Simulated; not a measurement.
A generator proposed this cell of Cs₂Pt.

```yaml
crystal:
  lattice:
    - [5.30740, 0.00000, 0.00000]
    - [-2.65370, 4.59635, 0.00000]
    - [0.00000, 0.00000, 10.65750]
  atoms:
    - { symbol: Cs, position: [0.33333, 0.66667, 0.77956] }
    - { symbol: Cs, position: [0.66667, 0.33333, 0.22044] }
    - { symbol: Pt, position: [0.00000, 0.00000, 0.50000] }
```

Level of theory: DFT PBE, scalar-relativistic, plane waves, PAW. Settings: cutoff 420 eV, Γ-centred mesh 6×6×2 on the computed 3-atom cell, Gaussian smearing of 0.10 eV; no spin polarisation.

The zero of energy is the elements' standard structures at the same level; no fitted shifts are applied.

**Question.** Estimate its pressure, forces and energy as it stands.

**Answer.** The pressure is -1.4 GPa (the mean over three directions, positive in compression), the largest force is 0.93 eV/Å, and the energy is +0.75 eV/atom against the elements. The shortest distance is 4.27 Å.

**Question.** Is it a good guess?

**Answer.** A rough one: relaxing gains about 0.72 eV/atom in 24 ionic steps and ends at +0.034 eV/atom on the finer mesh. The symmetry stays P-3m1 (No. 164). The end has the cadmium iodide type. The volume per atom shrinks by 36.5 %, from 86.7 to 55.1 Å³. The shortest distance goes from 4.27 Å (Cs–Pt) to 3.40 Å (Cs–Pt). The ratio c/a of the conventional cell changes by a factor of 0.65. Conventional cell: a = 5.267 Å, c = 6.875 Å. Around Cs lie 3 Pt at 3.40 Å, 3 Cs at 4.30 Å, 3 Cs at 4.89 Å and 6 Cs at 5.27 Å; Pt is surrounded by 6 Cs at 3.40 Å.

The last run used a 6×6×4 mesh (in the run's order of axes) for its 3-atom cell and Gaussian smearing of 0.02 eV. Spin–orbit coupling, which can matter for Pt, is left out. The relaxation can't lower the symmetry of the start, and the grade says only how near the guess is to its own end. Symmetry constrained the relaxation, so the result can be a saddle point.

Wall time of the runs with 3 atoms in the input, where recorded: PBE single point, 4.5 s; PBE cell relaxation (3 runs), 12 to 95 s each. They ran on one thread of Arm Neoverse V1. Launch command: `dft run input.yaml --threads 1 --pin off --max-ram 2560MiB --backend cpu --events-out ev --progress --plain --runs-dir out`. This isn't a like-for-like benchmark. The hosts were shared, and the program was a development build.
